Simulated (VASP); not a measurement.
A VASP 6.6.1 single-point calculation on InAs

INCAR

```
NELM = 99
IBRION = -1
GGA = PE
LCHARG = .FALSE.
SIGMA = 0.02
MAGMOM = 2 -2
EDIFF = 1E-7
LWAVE = .FALSE.
NSW = 0
NBANDS = 16
LREAL = .FALSE.
ISPIN = 2
PREC = Accurate
LASPH = .TRUE.
ISMEAR = -1
ENCUT = 520
ISIF = 2
```

KPOINTS

```
KPOINTS created by Atomic Simulation Environment
0
Gamma
10 10 10
0 0 0
```

POSCAR

```
In As
 1.0000000000000000
     0.0291204295000000    3.0837109372999998    3.0837109372999998
     3.0837109372999998    0.0291204295000000    3.0837109372999998
     3.0837109372999998    3.0837109372999998    0.0291204295000000
 In  As
   1   1
Cartesian
  0.0046884602711670  0.0046884602711670  0.0046884602711670
  1.5444471157538329  1.5444471157538329  1.5444471157538329
```

The recommended PBE PAW datasets give the neutral cell 18 valence electrons.

Command

```
mpirun -np 1 vasp_std
```

OSZICAR

```
N       E                     dE             d eps       ncg     rms          rms(c)
DAV:   1     0.115052037706E+03    0.11505E+03   -0.82883E+03  7456   0.120E+03
DAV:   2     0.871593383335E+00   -0.11418E+03   -0.10956E+03  8304   0.297E+02
DAV:   3    -0.677799954632E+01   -0.76496E+01   -0.76121E+01  9512   0.753E+01
DAV:   4    -0.697708811733E+01   -0.19909E+00   -0.19904E+00  9176   0.135E+01
DAV:   5    -0.698657787573E+01   -0.94898E-02   -0.94896E-02 10992   0.251E+00    0.114E+01
DAV:   6    -0.765255171543E+01   -0.66597E+00   -0.78490E-01 10392   0.146E+01    0.457E+00
DAV:   7    -0.771613218800E+01   -0.63580E-01   -0.20424E-01  8616   0.503E+00    0.162E+00
DAV:   8    -0.771139793834E+01    0.47342E-02   -0.33229E-02 10888   0.118E+00    0.805E-01
DAV:   9    -0.771084271661E+01    0.55522E-03   -0.44486E-03  8776   0.692E-01    0.300E-01
DAV:  10    -0.771129301522E+01   -0.45030E-03   -0.13515E-03  9160   0.324E-01    0.886E-02
DAV:  11    -0.771154778360E+01   -0.25477E-03   -0.30978E-04  8696   0.134E-01    0.492E-02
DAV:  12    -0.771162244144E+01   -0.74658E-04   -0.65193E-05  9232   0.713E-02    0.254E-02
DAV:  13    -0.771163995986E+01   -0.17518E-04   -0.22719E-05  9120   0.380E-02    0.847E-03
DAV:  14    -0.771164040616E+01   -0.44630E-06   -0.21766E-06  9608   0.131E-02    0.328E-03
DAV:  15    -0.771164084492E+01   -0.43877E-06   -0.44611E-07  8928   0.664E-03    0.156E-03
DAV:  16    -0.771164095544E+01   -0.11052E-06   -0.94298E-08  8312   0.271E-03    0.700E-04
DAV:  17    -0.771164095952E+01   -0.40734E-08   -0.51452E-08  7016   0.201E-03
   1 F= -.77116410E+01 E0= -.77116077E+01  d E =-.664678E-04  mag=     0.0000
```

It converged. Results: pressure 1.3 GPa; magnetic moment of the cell 0.00 μB.

On sound settings PBE gives a gap of 0.00 eV on its mesh and a pressure of 1.3 GPa for the intended cell.

The run took about 68 s on one core of a shared host (Intel Xeon 6975P-C) and held 0.32 GiB at most.
